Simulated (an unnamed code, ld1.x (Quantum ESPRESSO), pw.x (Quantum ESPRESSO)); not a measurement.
# B: does the TM potential hold in the solid?

boron (B), norm-conserving Troullier–Martins (Kleinman–Bylander form), made with ld1.x (Quantum ESPRESSO) 7.5 (PBEsol, scalar-relativistic). Core [He], reference 2s1 2p2. Waves: 2s (bound): rc 0.95 bohr; 2p (bound): rc 2.60 bohr. Local part: the p channel. Core correction: Bessel-smoothed model core inside 0.95 bohr.

Crystal test: diamond B in pw.x 7.5, no spin, 11³ k-points, Fermi–Dirac smearing 0.01 Ry, cutoffs 170/680 Ry. The reference is all-electron LAPW (unnamed code) with the same functional, mesh and smearing; V0 and B0 come from Birch–Murnaghan fits to the pressures at five volumes. Errors are pseudo minus all-electron; Δ is the rms difference of the E(V) curves that follow from these fits, minima aligned, over ±6 % about the mean V0. Mesh and smearing are coarse, so the numbers serve the comparison and aren't converged zero-temperature values; the lattice is a test structure that the element need not adopt.

```json
{"V (Å³/atom)": "7.786", "P all-electron (GPa)": "10.30", "P pseudo (GPa)": "26.03"}
{"V (Å³/atom)": "7.991", "P all-electron (GPa)": "4.90", "P pseudo (GPa)": "20.54"}
{"V (Å³/atom)": "8.196", "P all-electron (GPa)": "0.07", "P pseudo (GPa)": "15.55"}
{"V (Å³/atom)": "8.401", "P all-electron (GPa)": "-4.24", "P pseudo (GPa)": "11.01"}
{"V (Å³/atom)": "8.606", "P all-electron (GPa)": "-8.09", "P pseudo (GPa)": "6.88"}
```

All-electron: a0 = 4.033 Å (V0 = 8.20 Å³/atom), B0 = 182.1 GPa.

Pseudopotential: mean pressure error (GPa): +15.41. The pressure does not cross zero within the volumes sampled, so no fit is given. The largest radius (2.60 bohr) exceeds half the bond length (1.65 bohr), so the spheres overlap, which is one possible source of error among others. This is a poor potential for the solid.

Q: At the middle volume, how do free energy and pressure move when the wave cutoff is lowered (ecutrho kept at four times it)?

A:

```
cutoff (Ry)  shift of F (meV/atom)  shift of P (GPa)
         76                  +45.2             -2.64
        102                  +23.3             +0.39
        136                  +12.1             -0.57
```

The run at the middle volume (56 k-points, 7 iterations) took about 28 s on one core of a shared host (Neoverse-V1, 32 threads, 247 GiB, load 20).
